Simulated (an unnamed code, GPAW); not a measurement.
## C2 in line between two Al chains: relaxation, then transmission at several levels

How well does C2 in line between two Al chains conduct once its atoms have relaxed, and how much do cheaper levels lose?

Main program and level: GPAW 26.7.0 and the unnamed code; unnamed-code plane waves; relaxation of the junction with the lead ends held, in the first sound run; inputs show where later runs differ.

Report form: the programs' logs are mostly left out.

### Step 1. The starting structure

The cell holds 16 atoms: 14 Al and 2 C. Its edges and angles: a = 9.000 Å, b = 9.000 Å, c = 35.951 Å, α = 90.0°, β = 90.0°, γ = 90.0°. Regions: left lead, 7 atoms (7 Al); channel, 2 atoms (2 C); right lead, 7 atoms (7 Al). Vacuum lies along a and b. The structure is stacked along c, and the current runs across the ab planes.

### Step 2. Relaxing the atoms

Transmission follows bond lengths closely, so the atoms between the held lead ends are relaxed first, from a slightly shaken start that lets symmetry break.

Input file input.yaml:

```yaml
crystal:
  lattice:
    - [9.0, 0.0, 0.0]
    - [0.0, 9.0, 0.0]
    - [0.0, 0.0, 35.9508]
  atoms:
    - { symbol: Al, position: [0.5, 0.5, 0.0333789512] }
    - { symbol: Al, position: [0.5, 0.5, 0.1001368537] }
    - { symbol: Al, position: [0.5, 0.5, 0.1668947562] }
    - { symbol: Al, position: [0.5, 0.5, 0.2336526586] }
    - { symbol: Al, position: [0.5, 0.5, 0.3004105611] }
    - { symbol: Al, position: [0.4980175877, 0.5021026116, 0.3680357773] }
    - { symbol: Al, position: [0.5034364058, 0.506059487, 0.4336049356] }
    - { symbol: C, position: [0.501813924, 0.4987792611, 0.4815652098] }
    - { symbol: C, position: [0.4976538029, 0.5004538745, 0.5164821022] }
    - { symbol: Al, position: [0.4993617633, 0.5037341669, 0.5665496609] }
    - { symbol: Al, position: [0.5019078122, 0.5011504081, 0.6326852734] }
    - { symbol: Al, position: [0.5, 0.5, 0.6995894389] }
    - { symbol: Al, position: [0.5, 0.5, 0.7663473414] }
    - { symbol: Al, position: [0.5, 0.5, 0.8331052438] }
    - { symbol: Al, position: [0.5, 0.5, 0.8998631463] }
    - { symbol: Al, position: [0.5, 0.5, 0.9666210488] }
kpoints:
  mp_grid: { grid: [1, 1, 2] }
hamiltonian:
  xc: pbe
scf:
  occupations: { method: fermi_dirac, width: 0.1 }
relax:
  f_tol: 0.03
  max_steps: 80
  constraints: [{ sites: [0, 1, 2, 3, 4, 11, 12, 13, 14, 15] }]
```

The run is started by

```console
> dft run input.yaml --threads 4 --pin off --max-ram 8192MiB --backend cpu --events-out ev --progress --plain --runs-dir out
```

The job ended after 70 s (4 threads of Arm Neoverse V1, shared host; peak memory 2.2 GiB).

Step by step:

| step | energy less that of the first step (eV) | largest force component (eV/Å) |
| --- | --- | --- |
| 1 | 0.0000 | 3.6370 |
| 2 | -0.1960 | 1.9175 |
| 3 | -0.1602 | 4.8000 |
| 4 | -0.2692 | 0.2156 |
| 5 | -0.2941 | 0.3659 |
| 6 | -0.3512 | 0.6291 |
| 7 | -0.4594 | 0.7682 |
| 8 | -0.6003 | 0.3010 |
| 9 | -0.7377 | 0.2357 |
| 10 | -0.8072 | 0.1641 |
| 11 | -0.8384 | 0.1723 |
| 12 | -0.8448 | 0.0684 |
| 13 | -0.8438 | 0.1004 |
| 14 | -0.8464 | 0.0072 |
| 15 | -0.8469 | 0.0148 |

Relaxation steps 3, 13 were tried and not accepted.

The atoms that moved most (Å):

| atom | dx | dy | dz | length |
| --- | --- | --- | --- | --- |
| Al11 | 0.641 | -0.934 | 0.061 | 1.134 |
| Al6 | -0.792 | -0.803 | -0.088 | 1.132 |
| Al10 | -0.140 | 0.078 | 0.154 | 0.222 |
| Al7 | 0.132 | 0.038 | -0.162 | 0.213 |
| C9 | 0.032 | -0.127 | 0.030 | 0.134 |
| C8 | -0.053 | -0.107 | 0.036 | 0.125 |

Final coordinates:

```cif
data_structure
_symmetry_space_group_name_H-M 'P 1'
_symmetry_Int_Tables_number 1
_cell_length_a 9.0000
_cell_length_b 9.0000
_cell_length_c 35.9508
_cell_angle_alpha 90.000
_cell_angle_beta 90.000
_cell_angle_gamma 90.000
_cell_volume 2912.01
loop_
_atom_site_label
_atom_site_type_symbol
_atom_site_fract_x
_atom_site_fract_y
_atom_site_fract_z
_atom_site_occupancy
Al1 Al 0.50000 0.50000 0.03338 1
Al2 Al 0.50000 0.50000 0.10014 1
Al3 Al 0.50000 0.50000 0.16689 1
Al4 Al 0.50000 0.50000 0.23365 1
Al5 Al 0.50000 0.50000 0.30041 1
Al6 Al 0.40998 0.41283 0.36560 1
Al7 Al 0.51812 0.51025 0.42909 1
C8 C 0.49596 0.48684 0.48255 1
C9 C 0.50115 0.48631 0.51731 1
Al10 Al 0.48377 0.51241 0.57083 1
Al11 Al 0.57309 0.39740 0.63439 1
Al12 Al 0.50000 0.50000 0.69959 1
Al13 Al 0.50000 0.50000 0.76635 1
Al14 Al 0.50000 0.50000 0.83311 1
Al15 Al 0.50000 0.50000 0.89986 1
Al16 Al 0.50000 0.50000 0.96662 1
```

This step gave:

| Item | Value |
| --- | --- |
| free energy | -7998.7449 eV |
| smearing term TS | 0.6287 eV |
| symmetry operations | 1 |

The relaxation lowered the energy of the cell by 0.847 eV.

### Step 3. Plane-wave reference (PBE)

A plane-wave run comes first: its basis does not favour the atoms, so it serves as the reference for the orbital bases.

This step: unnamed-code plane waves; Landauer transmission by layers, zero bias (unnamed code).

Input file input.yaml:

```yaml
crystal:
  lattice:
    - [9.0, 0.0, 0.0]
    - [0.0, 9.0, 0.0]
    - [0.0, 0.0, 35.9508]
  atoms:
    - { symbol: Al, position: [0.5, 0.5, 0.0333789512] }
    - { symbol: Al, position: [0.5, 0.5, 0.1001368537] }
    - { symbol: Al, position: [0.5, 0.5, 0.1668947562] }
    - { symbol: Al, position: [0.5, 0.5, 0.2336526586] }
    - { symbol: Al, position: [0.5, 0.5, 0.3004105611] }
    - { symbol: Al, position: [0.4099819831, 0.4128302369, 0.365595677] }
    - { symbol: Al, position: [0.5181179542, 0.5102494377, 0.4290887857] }
    - { symbol: C, position: [0.4959614475, 0.4868406317, 0.4825547344] }
    - { symbol: C, position: [0.5011542147, 0.4863098289, 0.5173062882] }
    - { symbol: Al, position: [0.4837669089, 0.5124132742, 0.5708299959] }
    - { symbol: Al, position: [0.5730923335, 0.3973999749, 0.6343858473] }
    - { symbol: Al, position: [0.5, 0.5, 0.6995894389] }
    - { symbol: Al, position: [0.5, 0.5, 0.7663473414] }
    - { symbol: Al, position: [0.5, 0.5, 0.8331052438] }
    - { symbol: Al, position: [0.5, 0.5, 0.8998631463] }
    - { symbol: Al, position: [0.5, 0.5, 0.9666210488] }
kpoints:
  mp_grid: { grid: [1, 1, 2] }
hamiltonian:
  xc: pbe
scf:
  occupations: { method: fermi_dirac, width: 0.1 }
output:
  transmission:
    leads: [[0, 1]]
    e_range: [-2, 2]
    de: 0.025
    kmesh: [1, 1]
    reduced_basis: true
  write_potential: true
  write_density: true
  volumetric_format: npy
```

It took 41 s on 4 threads; peak memory 2.2 GiB; 2.4 min of CPU time.

This step gave:

* free energy: -7998.7452 eV
* lead level: 0 eV from the Fermi level
* transmission at the Fermi level (one spin): 0.2183
* open channels of the lead at the Fermi level (one spin): 2
* step of the potential along the lead: 1.5 meV
* offset of the lead: 0 Å
* filling of the lead less its bulk value, in size: 15 meV
* conductance: 0.2214 G₀

One spin. Transmission, zone mean against energy, zero at the Fermi level:

energy (eV), transmission, zone mean and a bar:
```
   -2.000       0.26 ####
   -1.800       0.30 #####
   -1.600       0.21 ####
   -1.400       0.05 #
   -1.200       0.00 
   -1.000       0.00 
   -0.800       0.00 
   -0.600       0.00 
   -0.400       0.00 
   -0.200       0.07 #
    0.000       0.22 ####
    0.200       0.48 ########
    0.400       0.83 ##############
    0.600       1.06 ##################
    0.800       1.34 #######################
    1.000       1.71 #############################
    1.200       1.79 ##############################
    1.225       1.79 ##############################
    1.400       1.74 #############################
    1.600       1.60 ###########################
    1.800       1.44 ########################
    2.000       1.35 #######################
```

One spin. The open channels, zone mean by energy, zero at the Fermi level:

energy (eV), open channels, zone mean and a bar:
```
   -2.000       1.00 ##########
   -1.800       1.00 ##########
   -1.600       1.00 ##########
   -1.400       1.00 ##########
   -1.200       0.00 
   -1.000       0.00 
   -0.800       0.00 
   -0.600       0.00 
   -0.400       0.00 
   -0.200       2.00 ####################
    0.000       2.00 ####################
    0.200       2.00 ####################
    0.400       2.00 ####################
    0.600       2.00 ####################
    0.800       2.00 ####################
    1.000       3.00 ##############################
    1.200       3.00 ##############################
    1.400       3.00 ##############################
    1.600       3.00 ##############################
    1.800       3.00 ##############################
    2.000       3.00 ##############################
```

Crystal 0, spin -, k parallel (0, 0); distinct values, listed up to 1.5 1/Å. Im kz of the slowest decaying states against energy, zero at the Fermi level:

| energy (eV) | decay 1 (Å⁻¹) | decay 2 (Å⁻¹) | decay 3 (Å⁻¹) | decay 4 (Å⁻¹) |
| --- | --- | --- | --- | --- |
| -2.0000 | 0.671 | 0.671 | 1.15 | 1.26 |
| -1.7500 | 0.617 | 0.617 | 1.12 | 1.23 |
| -1.5000 | 0.557 | 0.557 | 1.09 | 1.21 |
| -1.2500 | 0.490 | 0.490 | 1.06 | 1.18 |
| -1.0000 | 0.0791 | 0.412 | 0.412 | 1.03 |
| -0.7500 | 0.104 | 0.315 | 0.315 | 0.998 |
| -0.5000 | 0.116 | 0.17 | 0.170 | 0.964 |
| -0.2500 | 0.121 | 0.930 | 1.06 | 1.15 |
| 0.0000 | 0.119 | 0.894 | 1.03 | 1.12 |
| 0.2500 | 0.110 | 0.856 | 1.000 | 1.09 |
| 0.5000 | 0.0930 | 0.817 | 0.966 | 1.06 |
| 0.7500 | 0.0621 | 0.776 | 0.931 | 1.03 |
| 1.0000 | 0.732 | 0.895 | 0.994 | 1.08 |
| 1.2500 | 0.685 | 0.858 | 0.960 | 1.05 |
| 1.5000 | 0.635 | 0.819 | 0.925 | 1.02 |
| 1.7500 | 0.581 | 0.778 | 0.889 | 0.984 |
| 2.0000 | 0.521 | 0.734 | 0.851 | 0.950 |

Crystal 0, spin -, k parallel (0, 0). The Re kz of states that move upwards by energy, zero at the Fermi level:

| energy (eV) | channel 1 (Å⁻¹) | channel 2 (Å⁻¹) | channel 3 (Å⁻¹) |
| --- | --- | --- | --- |
| -2.000 | 1.13 | - | - |
| -1.800 | 1.16 | - | - |
| -1.600 | 1.20 | - | - |
| -1.400 | 1.24 | - | - |
| -1.200 | - | - | - |
| -1.000 | - | - | - |
| -0.800 | - | - | - |
| -0.600 | - | - | - |
| -0.400 | - | - | - |
| -0.200 | 0.235 | 0.236 | - |
| 0.000 | 0.334 | 0.334 | - |
| 0.200 | 0.410 | 0.410 | - |
| 0.400 | 0.474 | 0.474 | - |
| 0.600 | 0.530 | 0.530 | - |
| 0.800 | 0.580 | 0.581 | - |
| 1.000 | -1.26 | 0.627 | 0.627 |
| 1.200 | -1.22 | 0.670 | 0.671 |
| 1.400 | -1.19 | 0.711 | 0.711 |
| 1.600 | -1.16 | 0.750 | 0.750 |
| 1.800 | -1.13 | 0.787 | 0.787 |
| 2.000 | -1.11 | 0.822 | 0.822 |

The electrostatic potential energy of an electron (with the applied field's), less the Fermi level, planar mean oscillates, so the rows of the table below give means over windows of 2.37 Å about each position, cut where the curve ends. Its first 14 maxima inside the range that stand out by 2 % of the span (Å: eV): 2.4: 3.82, 4.7: 3.82, 7.2: 3.82, 9.6: 3.74, 12.0: 3.66, 14.2: 3.55, 16.7: 3.69, 17.9: 3.82, 19.2: 3.69, 21.7: 3.54, 24.0: 3.66, 26.3: 3.74, 28.7: 3.82, 31.2: 3.82. Its first 14 minima: 1.2: 3.03, 3.6: 3.02, 5.9: 3.03, 8.4: 3.00, 10.8: 2.91, 13.2: 2.94, 15.5: 2.75, 17.3: 3.10, 18.6: 3.10, 20.4: 2.74, 22.8: 2.94, 25.2: 2.91, 27.5: 3.00, 30.0: 3.03.

Electrostatic potential energy of an electron (with the applied field's), less the Fermi level, planar mean against z; means over each step:

| z (Å) | electrostatic potential energy of an electron (with the applied field's), less the Fermi level, planar mean (eV) |
| --- | --- |
| 1.19 | 3.36 |
| 3.56 | 3.36 |
| 5.93 | 3.37 |
| 8.29 | 3.33 |
| 10.67 | 3.25 |
| 13.04 | 3.23 |
| 15.41 | 3.12 |
| 17.77 | 3.42 |
| 20.14 | 3.14 |
| 22.52 | 3.21 |
| 24.89 | 3.23 |
| 27.25 | 3.32 |
| 29.62 | 3.37 |
| 32.00 | 3.36 |
| 34.37 | 3.37 |

The valence density, planar mean oscillates, so the rows of the table below give means over windows of 2.44 Å about each position, cut where the curve ends. Its maxima inside the range that stand out by 2 % of the span (Å: e/Å³): 2.4: 0.0176, 4.7: 0.0176, 7.1: 0.0177, 9.3: 0.0175, 11.8: 0.0175, 14.5: 0.0186, 18.0: 0.0429, 21.5: 0.0186, 24.1: 0.0175, 26.6: 0.0175, 28.8: 0.0177, 31.2: 0.0176, 33.6: 0.0176. Its minima: 1.2: 0.0126, 3.6: 0.0126, 5.9: 0.0127, 8.4: 0.0129, 10.7: 0.0128, 13.2: 0.0142, 15.7: 0.0108, 20.3: 0.0108, 22.8: 0.0142, 25.3: 0.0128, 27.5: 0.0129, 30.0: 0.0127, 32.4: 0.0126, 34.8: 0.0126.

Valence density, planar mean against z; means over each step:

z (Å), valence density, planar mean (e/Å³) and a bar from the least value:
```
     1.22     0.0155 #
     3.66     0.0155 #
     6.10     0.0155 #
     8.54     0.0155 #
    10.98     0.0155 #
    13.42     0.0164 ##
    15.86     0.0177 ####
    18.30     0.0371 ##############################
    20.74     0.0152 #
    23.18     0.0162 ##
    25.62     0.0155 #
    28.06     0.0156 #
    30.50     0.0155 #
    32.94     0.0154 #
    35.38     0.0146
```

The largest of the program's own error estimates on the conductance is 6.3 %. T at the Fermi level is 0.218 of 2 open channels a spin.

### Step 4. Double-zeta polarised basis

The script solves lead and junction separately, takes H and S in the orbital basis, and joins semi-infinite leads through their self-energies; the dzp basis is the working standard.

This step: GPAW LCAO, PAW setups; Landauer transmission from Green's functions with principal layers (ASE), zero bias (GPAW 26.7.0).

Input file run.py:

```python
import json
import numpy as np
from ase import Atoms
from ase.transport.calculators import TransportCalculator
from gpaw import GPAW, FermiDirac
from gpaw.lcao.tools import get_lcao_hamiltonian
from scipy.linalg import eigh

# The junction with lead layers at both ends, along the third cell vector
device = Atoms(
    ['Al', 'Al', 'Al', 'Al', 'Al', 'Al', 'Al', 'C', 'C', 'Al', 'Al', 'Al', 'Al', 'Al', 'Al', 'Al'],
    positions=[
        [4.50000, 4.50000, 1.20000],
        [4.50000, 4.50000, 3.60000],
        [4.50000, 4.50000, 6.00000],
        [4.50000, 4.50000, 8.40000],
        [4.50000, 4.50000, 10.80000],
        [3.68984, 3.71547, 13.14346],
        [4.66306, 4.59224, 15.42609],
        [4.46365, 4.38157, 17.34823],
        [4.51039, 4.37679, 18.59757],
        [4.35390, 4.61172, 20.52180],
        [5.15783, 3.57660, 22.80668],
        [4.50000, 4.50000, 25.15080],
        [4.50000, 4.50000, 27.55080],
        [4.50000, 4.50000, 29.95080],
        [4.50000, 4.50000, 32.35080],
        [4.50000, 4.50000, 34.75080]],
    cell=[[9.0, 0.0, 0.0], [0.0, 9.0, 0.0], [0.0, 0.0, 35.9508]],
    pbc=True)

# One principal layer of the lead: the first 4 atoms of the device
lead = Atoms(
    ['Al', 'Al', 'Al', 'Al'],
    positions=[
        [4.50000, 4.50000, 1.20000],
        [4.50000, 4.50000, 3.60000],
        [4.50000, 4.50000, 6.00000],
        [4.50000, 4.50000, 8.40000]],
    cell=[[9.0, 0.0, 0.0], [0.0, 9.0, 0.0], [0.0, 0.0, 9.6]],
    pbc=True)

settings = dict(mode='lcao', basis='dzp', xc='PBE', h=0.2,
                occupations=FermiDirac(0.1), maxiter=250,
                mixer=dict(beta=0.1, nmaxold=8, weight=100.0),
                convergence=dict(density=0.0001))
energies = np.arange(-2, 2 + 1e-9, 0.025)
eta = 0.0001
n1, n2 = 1, 1
# k and -k transmit alike, so half of the mesh across the current serves
mesh = [(i, j) for i in range(n1) for j in range(n2) if (i, j) <= (-i % n1, -j % n2)]
weights = np.array([1 if (i, j) == (-i % n1, -j % n2) else 2 for i, j in mesh]) / (n1 * n2)

# [... helper functions left out ...]
fermi_lead = ground_state(lead, (1, 1, 12), 'lead.txt')
fermi_device = ground_state(device, (1, 1, 2), 'device.txt')
# [... loop over the mesh left out, but for ...]
        # Shift the lead onto the potential of the device's first layer
        shift = ((H[:, 0, 0] - H0[:, 0, 0]) / S0[0, 0]).real.mean()
# [...]
kT = 8.617333e-5 * 300
bias = [0.1, 0.2, 0.5, 1.0, 1.5, 2.0]
# [... integrals and printing left out ...]
```

The run is started by

```console
> OMP_NUM_THREADS=1 OPENBLAS_NUM_THREADS=1 python run.py
```

This step gave:

```
conductance                                    : 0.2446 G₀
thermopower                                    : -31.16 μV/K
largest coupling past the next principal layer : 1.42e-15 eV
largest misfit of the first principal layer    : 0.04039 eV
shift that aligns the lead                     : 0.01280 eV
basis functions of the junction                : 208
basis functions of a principal layer           : 52
transmission at the Fermi level (one spin)     : 0.2418
```

One spin. Table of transmission, zone mean by energy, zero at the Fermi level:

energy (eV), transmission, zone mean and a bar:
```
   -2.000       0.28 #####
   -1.900       0.31 #####
   -1.800       0.33 #####
   -1.700       0.30 #####
   -1.600       0.22 ####
   -1.500       0.13 ##
   -1.400       0.05 #
   -1.300       0.00 
   -1.200       0.00 
   -1.100       0.00 
   -1.000       0.00 
   -0.900       0.00 
   -0.800       0.00 
   -0.700       0.00 
   -0.600       0.00 
   -0.500       0.00 
   -0.400       0.00 
   -0.300       0.03 #
   -0.200       0.08 #
   -0.100       0.15 ###
    0.000       0.24 ####
    0.100       0.36 ######
    0.200       0.52 #########
    0.300       0.71 ############
    0.400       0.89 ###############
    0.500       1.01 #################
    0.600       1.10 ##################
    0.700       1.21 ####################
    0.800       1.36 #######################
    0.900       1.56 ##########################
    1.000       1.73 #############################
    1.100       1.77 ##############################
    1.200       1.80 ##############################
    1.275       1.80 ##############################
    1.300       1.80 ##############################
    1.400       1.79 ##############################
    1.500       1.76 #############################
    1.600       1.72 #############################
    1.700       1.68 ############################
    1.800       1.64 ###########################
    1.900       1.62 ###########################
    2.000       1.60 ###########################
```

Crossings of the lead's bands, unfolded to its shortest repeat. The open channels, zone mean by energy, zero at the Fermi level:

| energy (eV) | open channels, zone mean |
| --- | --- |
| -2.000 | 1 |
| -1.800 | 1 |
| -1.600 | 1 |
| -1.400 | 1 |
| -1.200 | 0 |
| -1.000 | 0 |
| -0.800 | 0 |
| -0.600 | 0 |
| -0.400 | 0 |
| -0.200 | 2 |
| 0.000 | 2 |
| 0.200 | 2 |
| 0.400 | 2 |
| 0.600 | 2 |
| 0.800 | 2 |
| 1.000 | 3 |
| 1.200 | 3 |
| 1.400 | 3 |
| 1.600 | 3 |
| 1.800 | 3 |
| 2.000 | 3 |

Not self-consistent under bias; the bias window is split evenly. The current through one cell, from the zero-bias transmission by bias:

| bias (V) | current through one cell, from the zero-bias transmission (μA) |
| --- | --- |
| 0.100 | 1.90 |
| 0.200 | 3.86 |
| 0.500 | 10.6 |
| 1.000 | 27.0 |
| 1.500 | 48.9 |
| 2.000 | 78.1 |

Table of transmission of the three most open eigenchannels by energy, zero at the Fermi level:

| energy (eV) | channel 1 | channel 2 | channel 3 |
| --- | --- | --- | --- |
| -2.000 | 0.278 | 0 | 0 |
| -1.900 | 0.313 | 0 | 0 |
| -1.800 | 0.327 | 0 | 0 |
| -1.700 | 0.299 | 0 | 0 |
| -1.600 | 0.225 | 0 | 0 |
| -1.500 | 0.128 | 0 | 0 |
| -1.400 | 0.0481 | 0 | 0 |
| -1.300 | 0.00405 | 0 | 0 |
| -1.200 | 3.2e-10 | 0 | 0 |
| -1.100 | 4.1e-11 | 0 | 0 |
| -1.000 | 1.3e-11 | 0 | 0 |
| -0.900 | 7.5e-12 | 0 | 0 |
| -0.800 | 7.2e-12 | 0 | 0 |
| -0.700 | 1.5e-11 | 0 | 0 |
| -0.600 | 2.3e-10 | 0 | 0 |
| -0.500 | 2.9e-9 | 0 | 0 |
| -0.400 | 3.2e-9 | 5.4e-10 | 0 |
| -0.300 | 0.0217 | 0.00885 | 0 |
| -0.200 | 0.0495 | 0.0289 | 0 |
| -0.100 | 0.0877 | 0.0631 | 0 |
| 0.000 | 0.133 | 0.109 | 0 |
| 0.100 | 0.187 | 0.173 | 0 |
| 0.200 | 0.263 | 0.257 | 0 |
| 0.300 | 0.370 | 0.343 | 0 |
| 0.400 | 0.459 | 0.427 | 0 |
| 0.500 | 0.512 | 0.494 | 0 |
| 0.600 | 0.552 | 0.545 | 0 |
| 0.700 | 0.619 | 0.587 | 1.7e-12 |
| 0.800 | 0.707 | 0.652 | 6.6e-12 |
| 0.900 | 0.815 | 0.747 | 1.1e-10 |
| 1.000 | 0.890 | 0.837 | 5.1e-4 |
| 1.100 | 0.909 | 0.865 | 0.00137 |
| 1.200 | 0.917 | 0.879 | 0.00249 |
| 1.300 | 0.915 | 0.883 | 0.00403 |
| 1.400 | 0.904 | 0.878 | 0.00619 |
| 1.500 | 0.885 | 0.865 | 0.00926 |
| 1.600 | 0.860 | 0.848 | 0.0136 |
| 1.700 | 0.832 | 0.828 | 0.0194 |
| 1.800 | 0.810 | 0.805 | 0.0270 |
| 1.900 | 0.797 | 0.783 | 0.0358 |
| 2.000 | 0.790 | 0.766 | 0.0445 |

At the Fermi level T is 0.242 against 0.218 in plane waves. Couplings past the next layer reach 1.4e-15 eV, small enough to drop; the matrix elements of the cell's first layer differ from the bulk lead's by up to 0.040 eV. That layer keeps its own values in the calculation, and only beyond it is the lead taken as perfect. The Fermi levels of lead and junction count from different zeros of potential, one for each periodic cell; with both set to zero, the small remaining shift is what aligns them. By hand: G = 0.2446 × 77.48 μS = 19.0 μS, a resistance of 52.8 kΩ; at 0.1 V a linear junction would pass 1.90 μA, and the integral over the bias window gives 1.90 μA. Mott's formula, S = -(π²/3)(k_B²T/e) d ln T/dE, has the prefactor 7.33 μV/K·eV at 300 K; T = 0.2172 at -0.025 eV and 0.2680 at 0.025 eV give a slope of 4.21 per eV and S = -30.8 μV/K, beside -31.2 μV/K from the thermal integral, which interpolates the same grid.

(Part 1 of 2 ends here.)

[Logs are printed without paths, hosts, clocks, repeated set-up lines and the standing remarks that a program may print on its own settings, such as how far it seeks lower states.]

[Hosts, paths, dates, database ids (printed as entryN), source tags and the programs' standing remarks are cut or masked in the printed files.]
